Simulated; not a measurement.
# BeHF: rattling a relaxed structure

The structure comes from a generated guess, relaxed at this level; another structure or a mixture of phases may lie lower.

Method: DFT PBE, scalar-relativistic, plane waves, PAW. Plane waves to 420 eV, a k mesh through Γ of 12×12×1 on the computed 3-atom cell and Gaussian smearing (0.02 eV); no spin polarisation.

The cell below (3 atoms, layer group p3m1 (No. 69)) is relaxed within its symmetry. The sheet is periodic along a and b; c holds vacuum.

```cif
data_structure
_symmetry_space_group_name_H-M 'P 1'
_symmetry_Int_Tables_number 1
_cell_length_a 2.5114
_cell_length_b 2.5114
_cell_length_c 27.1642
_cell_angle_alpha 90.000
_cell_angle_beta 90.000
_cell_angle_gamma 120.000
_cell_volume 148.37
loop_
_atom_site_label
_atom_site_type_symbol
_atom_site_fract_x
_atom_site_fract_y
_atom_site_fract_z
_atom_site_occupancy
Be1 Be 0.00000 0.00000 0.29690 1
H1 H 0.33333 0.66667 0.32923 1
F1 F 0.66667 0.33333 0.26313 1
```

For the test a repeat of it with 6 atoms (edges 5.02, 2.51 Å) was strained at random (σ = 1.5 % a component), the atoms were moved at random (σ = 0.05 Å), and all was relaxed again on a coarse 6×6×1 mesh (in the run’s order of axes) with 0.10 eV smearing, with no symmetry imposed.

Question: Does it come back?

Answer: It returns, within 1 meV/atom of the unmoved cell on that mesh and with the same symmetry when read at 0.1 Å. No instability shows in this cell; modes of other wave vectors, which need another repeat, aren't tested.

Wall-clock times, where recorded: PBE single point (6 atoms), 12 s; PBE cell relaxation (2 runs, 3 to 6 atoms), 24 s to 2 min each. They ran on one thread of Arm Neoverse V1. Launch command: `dft run input.yaml --threads 1 --pin off --max-ram 2048MiB --backend cpu --events-out ev --progress --plain --runs-dir out`. The times give a sense of scale, and aren't a controlled comparison. The hosts were shared with other jobs. The program was a development build.
